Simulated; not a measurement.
## A trial form of Zr3PdSe4

Method: DFT PBE, scalar-relativistic, plane waves, PAW. Cutoff 420 eV, Gaussian smearing, Γ-centred meshes. Cell and atoms relax first on a coarse mesh, the cell is then made exact in the group found at 0.06 to 0.08 Å, and last on a converged mesh; the steps can't lower the symmetry of their start. No spin polarisation.

The guess for Zr3PdSe4 was made by a generator: species swapped into a database cell of NbTl3S4 (I-43m, No. 217), with Pd on the Nb sites, Zr on the Tl sites and Se on the S sites. Its size is a rough estimate.

```cif
data_structure
_symmetry_space_group_name_H-M 'P 1'
_symmetry_Int_Tables_number 1
_cell_length_a 6.3772
_cell_length_b 6.3772
_cell_length_c 6.3772
_cell_angle_alpha 109.471
_cell_angle_beta 109.471
_cell_angle_gamma 109.471
_cell_volume 199.65
loop_
_atom_site_label
_atom_site_type_symbol
_atom_site_fract_x
_atom_site_fract_y
_atom_site_fract_z
_atom_site_occupancy
Zr1 Zr 0.00000 0.50000 0.50000 1
Zr2 Zr 0.50000 0.00000 0.50000 1
Zr3 Zr 0.50000 0.50000 0.00000 1
Pd1 Pd 0.00000 0.00000 0.00000 1
Se1 Se 0.34217 0.00000 0.00000 1
Se2 Se 0.00000 0.34217 0.00000 1
Se3 Se 0.00000 0.00000 0.34217 1
Se4 Se 0.65783 0.65783 0.65783 1
```

The zero of energy is the elements' standard structures at the same level; no fitted shifts are applied.

Task: Describe the relaxed structure.

Result: The symmetry stays I-43m (No. 217). The volume per atom shrinks by 24.3 %, from 25.0 to 18.9 Å³. The shortest distance goes from 2.18 Å (Pd–Se) to 2.59 Å (Pd–Se). Conventional cell: a = 6.710 Å. Around Zr lie 4 Se at 2.81 Å, 4 Se at 3.03 Å, 2 Pd at 3.35 Å and 4 Zr at 3.35 Å; Pd has 4 Se at 2.59 Å, 4 Se at 3.23 Å and 6 Zr at 3.35 Å; Se has 1 Pd at 2.59 Å, 3 Zr at 2.81 Å, 3 Zr at 3.03 Å, 1 Pd at 3.23 Å and 6 Se at 3.40 Å.

Space group I-43m (No. 217). a = 6.710 Å, b = 6.710 Å, c = 6.710 Å, α = 90.00°, β = 90.00°, γ = 90.00°
| atom | site | symmetry | x | y | z |
| --- | --- | --- | --- | --- | --- |
| Zr | 6b | -42.m | 0.5000 | 0.0000 | 0.0000 |
| Pd | 2a | -43m | 0.0000 | 0.0000 | 0.0000 |
| Se | 8c | .3m | 0.7775 | 0.2225 | 0.2225 |

Task: How does it come out in energy, and is it a metal?

Result: The energy over the elements is −0.95 eV/atom and the gap on the 8×8×8 mesh of the 8-atom cell is 0 eV (a metal).

The last run used Gaussian smearing of 0.10 eV. The reference form of Se is held partly by dispersion forces, which this level lacks. Symmetry constrained the relaxation, so the result can be a saddle point. Another cell of the same search, in P-6m2, lies 104 meV/atom lower, so this cell isn't the stable form at this level.

Wall time of the runs with 8 atoms in the input, where recorded: PBE single point (2 runs), 25 s each; PBE cell relaxation (3 runs), 37 s to 3 min each. They ran on one thread of Arm Neoverse V2. Launch command: `dft run input.yaml --threads 1 --pin off --max-ram 2560MiB --backend cpu --events-out ev --progress --plain --runs-dir out`. This isn't a like-for-like benchmark. The hosts were shared, and the program was a development build.
